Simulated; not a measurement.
The elements of this relaxed trial crystal are hidden behind letters.

```
lattice vectors (Å)
   2.9735    0.0000    0.0000
   0.0000    2.9735    0.0000
   0.0000    0.0000    4.1743
fractional positions
X 0.0000 0.0000 0.0000
X 0.5000 0.5000 0.5000
Z 0.5000 0.5000 0.0000
```

Method: DFT PBE, scalar-relativistic, plane waves, PAW. Plane waves to 420 eV, a 16×16×12 mesh through Γ for the 3-atom cell and 0.10 eV Gaussian smearing; no spin polarisation.

```
Space group                                 : P4/mmm (No. 123)
Conventional cell                           : a = 2.974 Å, c = 4.174 Å
Volume per atom                             : 12.30 Å³
Density                                     : 9.26 g/cm³
Formation energy                            : −0.21 eV/atom
Gap on the 16×16×12 mesh of the 3-atom cell : 0 eV (a metal)
```

Energies are uncorrected and count from the elements' standard states at the same level.

Question: X is a d-block element of period 5 and Z is a p-block element of period 2. Which elements are they?

Answer: X = Mo, Z = N, so the formula is Mo2N. Density times volume gives a mean mass of 9.26 × 12.30/1.6605 = 68.6 u per atom, and this set has 68.6 u. Among the elements that the hints allow, noble gases aside, only these give it. Mo on its first site is surrounded by 4 N at 2.10 Å and 12 Mo at 2.96–2.97 Å; Mo on its second site has 2 N at 2.09 Å and 12 Mo at 2.96–2.97 Å; around N lie 6 Mo at 2.09–2.10 Å.

A later test with randomly moved atoms came back to the same energy, though modes that don't fit the test's cell weren't probed.

Wall time of the runs with 3 atoms in the input, where recorded: PBE single point (3 runs), 1.4 to 5.3 s each; PBE cell relaxation, 26 s. They ran on one thread of Arm Neoverse V2. Launch command: `dft run input.yaml --threads 1 --pin off --max-ram 3072MiB --backend cpu --events-out ev --progress --plain --runs-dir out`. The times give a sense of scale, and aren't a controlled comparison. The hosts were shared with other jobs. The program was a development build.
